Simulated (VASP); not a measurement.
ThPb3:

```
Th Pb
1.0
     5.20397    0.00000    0.00000
     0.00000    5.20397    0.00000
     0.00000    0.00000    5.20397
Th Pb
1 3
Direct
  0.00000 0.00000 0.00000
  0.00000 0.50000 0.50000
  0.50000 0.00000 0.50000
  0.50000 0.50000 0.00000
```

The cell was built by a generator and needn't be a form met in nature.

Program: VASP 6.6.1. Alike in all runs: task single point; potentials or basis VASP PAW PBE potentials, release 64 (Th, Pb_d); no spin polarisation; cell as given; cutoff (eV) 520; smearing fermi-dirac 0.1 eV. Hardware: 1 thread of Intel(R) Xeon(R) Platinum 8488C (Sapphire Rapids) (shared host).

**Question.** Order these runs on this cell by their wall time, lowest first.
A. level PBE; k mesh 6 × 6 × 6
B. level PBE+U; U Th f U = 6.0 eV; k mesh 4 × 4 × 4
C. level PBE; k mesh 4 × 4 × 4

**Answer.** B (58 s), C (130 s), A (1100 s).

Caveats: U without spin polarisation on a metal has little footing (some runs); the U is typed as a test and isn't derived for this compound (some runs).
